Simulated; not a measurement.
KCl with sulfur replacing Cl: Gradients around a point defect

Defect: sulfur replacing Cl, cell charge -1, 32 atoms; a supercell of KCl (CsCl type, Pm-3m) built from a diffraction structure from the COD, with the ions relaxed around the defect (PBE).

Space group Fm-3m (No. 225); a = 14.5360 Å.

```
site  Wyckoff  site symmetry       x       y       z
  K1      32f            .3m  0.3785  0.8785  0.8785
  K6      32f            .3m  0.6257  0.1257  0.3743
   S       4b           m-3m  0.5000  0.0000  0.0000
Cl18      24d           m.mm  0.5000  0.2500  0.2500
Cl21       8c           -43m  0.7500  0.2500  0.2500
Cl24      24e           4m.m  0.7571  0.5000  0.5000
Cl28       4a           m-3m  0.0000  0.5000  0.5000
```

One atom of each set is listed; the run and its k-mesh use a cell of 32 atoms with edges of 10.28, 10.28, 10.28 Å.

All values are calculated (DFT, r2SCAN, plane waves and PAW, scalar-relativistic, 500 eV cutoff, Γ-centred 2×2×2 k-points, Fermi–Dirac smearing 0.01 eV, cell charge -1), not measured.

Conventions: |V_zz| ≥ |V_yy| ≥ |V_xx|, η = (V_xx − V_yy)/V_zz, C_Q = eQV_zz/h.

Moments used: Q(33S) = -69.40 mb; Q(39K) = 60.30 mb; Q(35Cl) = -81.12 mb.

Q: What gradients do the nuclei at and around the defect feel?

A: The run is not spin-polarised.

| site | atoms alike | distance (Å) | V_zz (10²¹ V/m²) | η | C_Q (MHz) |
| --- | --- | --- | --- | --- | --- |
| S | 1 | 0.00 | 0.00 | – | 0 |
| K1 | 8 | 3.06 | -1.72 | 0.00 | -2.51 |
| Cl24 | 6 | 3.74 | -1.16 | 0.00 | 2.28 |
| Cl18 | 6 | 5.14 | 0.17 | 0.30 | -0.328 |
| K6 | 8 | 6.02 | 0.014 | 0.00 | 0.020 |
| Cl21 | 2 | 6.29 | 0.00 | – | 0 |
| Cl28 | 1 | 7.27 | 0.00 | – | 0 |

In the pure host every site is cubic and has no gradient, so all of these come from the defect and its images; values under about 0.05 can also be noise of the relaxation.

The impurity has 8 K at 3.06 Å.

The defect repeats with the cell of 32 atoms, so it feels its images. Cl18, K6, Cl21 and Cl28 lie about as near to a second image as to the first, so V_zz and η there (zeros too) aren't those beside a lone defect. The relaxation keeps the site symmetry m-3m of the start, so the impurity can't leave its site; a start off the site could end lower. A uniform background compensates the cell's charge.

Run time: the run behind this (32 atoms in its input) took 88 s on one thread of Arm Neoverse V1, with a peak memory of 2.6 GiB. Launch command: `dft run input.yaml --threads 1 --pin off --max-ram 3072MiB --backend cpu --events-out ev --progress --plain --runs-dir out`. The machine was shared, and the program was a development build.
